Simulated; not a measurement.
Theory: DFT PBE, scalar-relativistic, plane waves, PAW. All cells share a 420 eV cutoff and Γ-centred k meshes spaced about 0.3 Å⁻¹ or finer (0.25 for metals, 2π included). No spin polarisation in the final relaxations.

Temperature and zero-point effects are left out. All come from trial cells, and lower structures may exist.

Task: Which of these relaxed structures of SiW2 is the lowest in energy?
A.

```
Si W
1.0
    -2.98893    2.98893    2.46257
     2.98893   -2.98893    2.46257
     2.98893    2.98893   -2.46257
Si W
2 4
Direct
  0.25000 0.25000 0.00000
  0.75000 0.75000 0.00000
  0.15923 0.65923 0.81845
  0.84077 0.34077 0.18155
  0.65923 0.84077 0.50000
  0.34077 0.15923 0.50000
```

B.

```
Si W
1.0
     3.20091    0.00000    0.00000
     0.00000    3.20091    0.00000
     0.00000    0.00000    8.73367
Si W
2 4
Cartesian
  0.0000 1.6005 8.0302
  1.6005 0.0000 0.7034
  0.0000 1.6005 5.1394
  1.6005 0.0000 3.5942
  1.6005 0.0000 6.7598
  0.0000 1.6005 1.9739
```

C.

```
Si W
1.0
     6.99346    0.00000    0.00000
    -3.49673    6.05651    0.00000
     0.00000    0.00000    3.15311
Si W
3 6
Direct
  0.66667 0.33333 0.00000
  0.33333 0.66667 0.00000
  0.00000 0.00000 0.50000
  0.00000 0.72950 0.00000
  0.72950 0.00000 0.00000
  0.27050 0.27050 0.00000
  0.00000 0.39165 0.50000
  0.60835 0.60835 0.50000
  0.39165 0.00000 0.50000
```

Result: B. It has space group P4/nmm (No. 129); the next, A, with space group I4/mcm (No. 140), lies 24 meV/atom higher. Counting Si atoms around W (those within 1.25 times the shortest such distance or 1.15 times the sum of covalent radii, 1.27 where that leaves under three; a slash parts the counts of unlike sites), the lowest has W 1/5 and the next has W 4. The next holds Si–Si chains (shortest 2.46 Å); in the lowest the shortest Si–Si distance is 2.67 Å, near bonding range too.

These runs have no spin–orbit coupling, which can matter for W. With atoms moved at random, P4/nmm came back. Without a clear test, and held by symmetry: I4/mcm and P-62m. Some candidate types were left out of the draw beforehand, so a known form may be missing.

Time and hardware: 6 of the runs behind this (PBE cell relaxation; inputs of 6 to 9 atoms) took 17 s to 3.2 min of wall time each (median 60 s), on one thread of Arm Neoverse V1. Launch command: `dft run input.yaml --threads 1 --pin off --max-ram 2560MiB --backend cpu --events-out ev --progress --plain --runs-dir out`. The hosts were shared, and the program was a development build.
